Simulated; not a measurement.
This log comes from an electronic-structure code, run on HfO2 (anatase). Cell and atoms come from a relaxation with r2SCAN.

The cell given to it:
```cif
data_structure
_symmetry_space_group_name_H-M 'P 1'
_symmetry_Int_Tables_number 1
_cell_length_a 5.9810
_cell_length_b 5.9810
_cell_length_c 5.9810
_cell_angle_alpha 141.001
_cell_angle_beta 141.001
_cell_angle_gamma 56.337
_cell_volume 84.06
loop_
_atom_site_label
_atom_site_type_symbol
_atom_site_fract_x
_atom_site_fract_y
_atom_site_fract_z
_atom_site_occupancy
Hf1 Hf 0.75000 0.25000 0.50000 1
Hf2 Hf 0.00000 0.00000 0.00000 1
O1 O 0.54789 0.04789 0.50000 1
O2 O 0.79789 0.79789 0.00000 1
O3 O 0.20211 0.20211 0.00000 1
O4 O 0.95211 0.45211 0.50000 1
```

Abridged output:
```
scf.n_extra_bands = 5 over 38 filled bands (N_el = 76.0): the run solves 43 bands
Functional definition: PBE0
Crystal: 6 atoms, lattice volume = 84.062 Å³
Basis set: ecut = 420 eV, 1621 PW (Γ), FFT grids on a1+a3, a2+a3, a3
Bands: 43, of which v1, the nominal top of the filled ones, is band 38 counted from 1 (37 counted from 0)
Symmetry: 16 space group operations
Space group: I41/amd (ITA 141)
k-points: 30 of 216
Exchange kernel: α = 0.2500, full range, Wigner–Seitz truncation, v(0) = 23544.4555 eV·Å³, q-mesh 6×6×6
hybrid outer 1: dexx = +5.392e-2 eV, tail = 2.20e-3 eV
hybrid outer 2: dexx = +5.459e-6 eV, tail = 5.44e-7 eV, Δε = 1.04e-2 eV, ΔF = 1.82e-3 eV/Å
hybrid outer 3: dexx = +6.356e-9 eV, tail = 3.52e-9 eV, Δε = 1.35e-4 eV, ΔF = 4.31e-5 eV/Å
hybrid SCF converged: 3 outer / 15 inner (+2 warm-up)
Free energy (F): -33719.395958 eV
Fermi energy:    8.488720 eV
--- Per-component energies (eV) ---
  E_band       = -497.023755
  E_kinetic    = 1539.580938
  E_local      = -14477.267313
  E_nonlocal   = -2326.361501
  E_hartree    = 6577.487592
  E_xc         = -686.344691
  E_vxc        = -697.969253
  E_exx        = -340.681829
  E_paw        = -14323.616519
  E_vpaw       = 2991.372173
  E_ewald      = -9684.325626
  E_core_change = 2.123135
--- Forces (eV/Å), atoms counted from 1 ---
  atom   1  Hf      0.00000      0.00000      0.00000
  atom   2  Hf      0.00000      0.00000      0.00000
  atom   3  O       0.00000      0.00000      0.06544
  atom   4  O       0.00000      0.00000      0.06544
  atom   5  O       0.00000      0.00000    -0.06544
  atom   6  O       0.00000      0.00000    -0.06544
--- Stress (GPa, compression-positive) ---
        0.369986       0.000000       0.000000
        0.000000       0.369986       0.000000
        0.000000       0.000000       0.081685
  P = ⅓ Tr σ = 0.2739 GPa (2.739 kbar)
--- Band table (eV; the first three rows and the last of 30) ---
  k-point 0: bands = […, 6.8688, 7.7374, 8.0402, 8.0402, 8.1620, 8.1620, 15.3696, 16.2483, 16.8272, 18.2310, …]
  k-point 1: bands = […, 7.1293, 7.3298, 7.3696, 7.4591, 7.9592, 8.3537, 16.3586, 16.7877, 17.3538, 17.4040, …]
  k-point 2: bands = […, 5.8706, 6.1331, 6.9582, 7.9448, 7.9515, 8.4047, 16.6996, 16.9703, 17.2656, 17.3317, …]
  k-point 29: bands = […, 7.2025, 7.2025, 7.6873, 7.6873, 8.4887, 8.4887, 16.0291, 16.0291, 17.8899, 17.8899, …]
```

The file bands.tsv (bands near the Fermi energy, numbered from 0, rounded):
```tsv
# k_distance	band_33	band_34	band_35	band_36	band_37	band_38	band_39	band_40	band_41
# fermi_ev = 8.488720
# [0, 0, 0] at k_distance = 0.000000
# [0, 0, 0.5] at k_distance = 1.112699
# [0.25, 0.25, 0.25] at k_distance = 1.410615
# [0, 0.5, 0] at k_distance = 2.197412
# [0.5, 0.5, -0.5] at k_distance = 3.038722
# [0.2858426404, 0.7141573596, -0.2858426404] at k_distance = 3.712716
# [-0.2858426404, 0.2858426404, 0.2858426404] at k_distance = 4.349829
# [-0.0716852807, 0.0716852807, 0.5] at k_distance = 5.023822
# [0.5, 0.5, -0.0716852807] at k_distance = 5.660935
# [0.15, 0.15, -0.15] at k_distance = 6.701364
# levels_relative_to = fermi_ev
0.000	-0.751	-0.449	-0.449	-0.327	-0.327	6.881	7.760	8.338	9.742
1.113	-2.298	-1.522	-1.522	-0.096	-0.096	8.531	8.531	8.714	8.714
1.411	-2.496	-1.177	-1.177	-0.261	-0.261	8.441	8.441	8.773	8.773
2.197	-1.573	-1.570	-0.715	-0.605	-0.404	8.411	8.538	9.147	9.296
3.039	-1.286	-0.801	-0.801	0.000	0.000	7.540	7.540	9.401	9.401
3.713	-1.565	-1.079	-0.747	-0.671	-0.382	8.329	8.414	9.340	9.456
4.350	-1.565	-1.079	-0.747	-0.671	-0.382	8.329	8.414	9.340	9.456
5.024	-2.413	-1.381	-1.381	-0.115	-0.115	8.425	8.425	8.802	8.802
5.661	-2.413	-1.381	-1.381	-0.115	-0.115	8.425	8.425	8.802	8.802
6.701	-0.873	-0.578	-0.578	-0.201	-0.201	6.948	8.054	8.242	9.613
```
In order the rows are Γ, X, P, N, M, S, S₀, R, G, Γ–M (0.30).

Problem. Write the input file that gave this output.

Solution.
```yaml
crystal:
  # lattice and atoms as above
kpoints:
  mp_grid: { grid: [6, 6, 6] }
  band_path:
    path:
      - [0.0, 0.0, 0.0]
      - [0.0, 0.0, 0.5]
      - [0.25, 0.25, 0.25]
      - [0.0, 0.5, 0.0]
      - [0.5, 0.5, -0.5]
      - [0.2858426404, 0.7141573596, -0.2858426404]
      - [-0.2858426404, 0.2858426404, 0.2858426404]
      - [-0.0716852807, 0.0716852807, 0.5]
      - [0.5, 0.5, -0.0716852807]
      - [0.15, 0.15, -0.15]
    npoints: 1
hamiltonian:
  xc: pbe0
scf:
  occupations: { method: fixed }
  n_extra_bands: 5
output:
  forces: true
  stress: true
  eigenvalues: true
```
A single point prints forces and stress when the output block asks for them. The exchange loop and the term E_exx show exact exchange. This is the file that was run; thresholds and some counts can't be read off the log exactly.

Problem. What wall time did it need on 1 × NVIDIA H100 80GB HBM3 with 2 threads of AMD EPYC 7R13 Processor (Zen 3) (shared host), load about 2.6 per core, and how much host memory at the peak?

Solution. About 99 s, with a peak of 4.5 GiB.

Note: simulated data, non-magnetic, for a generated structure that need not be the stable one.

Spin-orbit coupling is left out, which matters wherever the heavy atoms make up the band edges.

The program warns that its thresholds are loose for a hybrid's stress.
